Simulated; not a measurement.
Input

```yaml
crystal:
  lattice:
    - [2.7378472327, 0.0, 0.0]
    - [-1.3689236163, 2.3710452552, 0.0]
    - [0.0, 0.0, 4.4109024808]
  atoms:
    - { symbol: Rh, position: [0.3333333333, 0.6666666667, 0.25] }
    - { symbol: Rh, position: [0.6666666667, 0.3333333333, 0.75] }
hamiltonian:
  xc: revpbe
  pseudopotentials:
    kind: paw
    paw:
      Rh: "pseudopotentials/Rh.paw"
basis:
  ecutwfc: 420
  fft_grid_basis: typed
kpoints:
  mp_grid: { grid: [22, 22, 12], shift: [0, 0, 0] }
magnetization:
  spin_polarized: false
scf:
  occupations: { method: fermi_dirac, width: 0.1 }
```

and its output:

```
Engine: dft, aarch64-unknown-linux-gnu
Pseudopotentials: kind: paw
Pseudopotential: Rh, paw, valence charge 17, recommended cutoff 420 eV (normal) 
Functional definition: revPBE
  parameter kappa = 1.245
  parameter beta = 0.06672455060314922
  exchange = pbe_x(kappa = kappa, mu = beta*pi^2/3)
  correlation = pbe_c(beta = beta)
Crystal: 2 atoms, lattice volume = 28.634 Å³
Basis set: ecut = 420 eV, 573 PW (Γ)
Bands: 21, of which v1, the nominal top of the filled ones, is band 17 counted from 1 (16 counted from 0)
Symmetry: 24 space group operations
Space group: P63/mmc (ITA 194), of the structure as read, at distance tolerance 3.1e-5 Å
k-points: 364 of 5808
Non-local potential: Rh, projectors of the file, l = 0: 3, l = 1: 2, l = 2: 2, l = 3: 1
PAW form: soft (Blöchl's): semilocal exchange-correlation on the pseudo side does not see the compensation charge
PAW frozen core: Rh, regenerated for the run's functional, and the local potential with it (the file was generated under x = pbe(κ = 0.804, μ = 0.2195149727645171), c = pbe(β = 0.06672455060314922))
PAW one-centre angular grid: Rh, 590 points (default); XC on 64 Gauss nodes
Initial density: superposition of atomic densities (neutral atoms: chi_scale 0, normalization atom), corrected by the library's trained network
Initial wavefunctions: pseudopotential atomic-orbital guess
Functional: x = revpbe(κ = 1.245, μ = 0.2195149727645171), c = pbe(β = 0.06672455060314922)
SCF iter   1: F=—  HF=-12816.410370 eV  |F-HF|=—  |Δ(HF+E_count)|=         —  Δρ=7.19e-3  dr2=3.77e-3  ethr=1.77e-3  ⟨swp⟩=4.7  Hψ=29357  notcnv=0
SCF iter   2: F=—  HF=-12816.412419 eV  |F-HF|=—  |Δ(HF+E_count)|=   2.05e-3  Δρ=3.93e-3  dr2=9.98e-4  ethr=1.11e-5  ⟨swp⟩=2.0  Hψ=13648  notcnv=0
SCF iter   3: F=—  HF=-12816.413171 eV  |F-HF|=—  |Δ(HF+E_count)|=   7.52e-4  Δρ=5.24e-4  dr2=5.87e-5  ethr=2.94e-6  ⟨swp⟩=2.2  Hψ=10366  notcnv=0
SCF iter   4: F=—  HF=-12816.413168 eV  |F-HF|=—  |Δ(HF+E_count)|=   2.69e-6  Δρ=1.15e-4  dr2=6.54e-7  ethr=1.73e-7  ⟨swp⟩=2.0  Hψ=10915  notcnv=0
SCF iter   5: F=—  HF=-12816.413167 eV  |F-HF|=—  |Δ(HF+E_count)|=   9.38e-7  Δρ=2.99e-5  dr2=1.70e-7  ethr=1.92e-9  ⟨swp⟩=2.0  Hψ=13965  notcnv=0
SCF iter   6: F=-12816.413167 eV  HF=-12816.413167 eV  |F-HF|=1.38e-8  |Δ(HF+E_count)|=   4.33e-8  Δρ=8.98e-6  dr2=1.96e-8  ethr=2.94e-10  ⟨swp⟩=2.0  Hψ=15332  notcnv=0
SCF 1 converged in 6 iterations: F = -12816.413167 eV  dr2 = 1.96e-8
SCF converged after 6 iterations
Free energy (F): -12816.413167 eV
Harris-Foulkes:  -12816.413167 eV  (|F-HF|=1.38e-8)
Internal energy: -12816.295715 eV  (E = F + TS)
E sigma→0 (E₀):  -12816.354441 eV
Entropy (-TS):   -0.117453 eV (-58.726 meV/atom)
Fermi energy:    21.401829 eV
--- Per-component energies (eV) ---
  E_band       = -201.151294
  E_kinetic    = 1144.823212
  E_local      = -3226.854602  (includes V_loc(G=0)·N_el)
  E_nonlocal   = 708.182756
  E_hartree    = 1134.992465
  E_xc         = -443.358437
  E_vxc        = -556.029050  (∫ρ·V_xc dr)
  E_paw        = -7184.262946  (= ΣΔE_a)
  E_vpaw       = -541.269584  (= ΣTr[D̂ρ^β])
  E_aug_tail   = 0.001798  (compensation charges beyond the density's cutoff)
  E_ewald      = -4949.670235
  E_core_change = -0.149725  (= ΣΔE_core)
  E_smearing   = -0.117453  (= −TS)
  E_closure    = 0.000000  (closes the sum)
  Σ components = -12816.413167   (vs F -12816.413167, Δ=0.00e0)
```

Time and hardware: the run behind this (2 atoms in its input) took 4.1 s of wall time on 2 threads (processor not recorded). The program was a development build.
